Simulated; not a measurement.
Level of theory: DFT PBE, scalar-relativistic, plane waves, PAW. Settings: cutoff 420 eV, Γ-centred meshes spaced at most about 0.3 Å⁻¹, and about 0.25 Å⁻¹ or finer for metals (2π included), Gaussian smearing. No spin polarisation.

All energies are static (0 K, no zero-point motion).

Compare these two cells of Cd₂SbO₂, each relaxed at this level.

A.

Space group I4/mmm (No. 139). a = 3.336 Å, b = 3.336 Å, c = 15.222 Å, α = 90.00°, β = 90.00°, γ = 90.00°
```tsv
atom	site	symmetry	x	y	z
Cd	4e	4mm	0.0000	0.0000	0.1698
Sb	2b	4/mmm	0.5000	0.5000	0.0000
O	4e	4mm	0.5000	0.5000	0.1688
```

B.

Space group P4mm (No. 99). a = 3.170 Å, b = 3.170 Å, c = 8.959 Å, α = 90.00°, β = 90.00°, γ = 90.00°
```
atom  site  symmetry       x       y       z
  Cd    1b       4mm  0.5000  0.5000  0.3315
  Cd    1a       4mm  0.0000  0.0000  0.6584
  Sb    1a       4mm  0.0000  0.0000  0.0031
   O    1a       4mm  0.0000  0.0000  0.2489
   O    1b       4mm  0.5000  0.5000  0.5781
```

Question: Which form is favoured at zero pressure, and by what margin per atom?

Answer: B is lower, by 49 meV/atom. A has space group I4/mmm (No. 139), 16.9 Å³/atom and no gap on its mesh; B has space group P4mm (No. 99), 18.0 Å³/atom and no gap. Counting O atoms around Cd and Sb (those within 1.25 times the shortest such distance or 1.15 times the sum of covalent radii, 1.27 where that leaves under three; the shortest distance is added where it exceeds 1.18 times the sum of covalent radii; a slash parts the counts of unlike sites), A has Cd 5, Sb 2 from 2.6 Å and B has Cd 4/5, Sb 1. The lower one is the more open, so pressure narrows the difference. In A, Cd is surrounded by 5 O at 2.36–2.46 Å; Sb has 2 O at 2.57 Å; O has 5 Cd at 2.36–2.46 Å and 1 Sb at 2.57 Å. In B, Cd on its first site is surrounded by 1 O at 2.21 Å and 4 O at 2.36 Å; Sb is surrounded by 1 O at 2.20 Å and 1 Cd at 3.09 Å; O on its first site has 1 Sb at 2.20 Å and 4 Cd at 2.36 Å; 2 more sites not described. Both come from invented guesses. The lowest form computed isn't among them: it has space group Pm (No. 6), 18.4 Å³/atom and lies 22 meV/atom below the best shown.

These runs have no spin–orbit coupling, which can matter for Sb. In I4/mmm, P4mm an odd number of electrons in the primitive cell allows no gap without spin; a larger cell or a magnetic state could open one. Cells relaxed within their symmetry can be saddle points. Some structure types and database cells were kept out of the candidates from the start, so a known form may be missing.
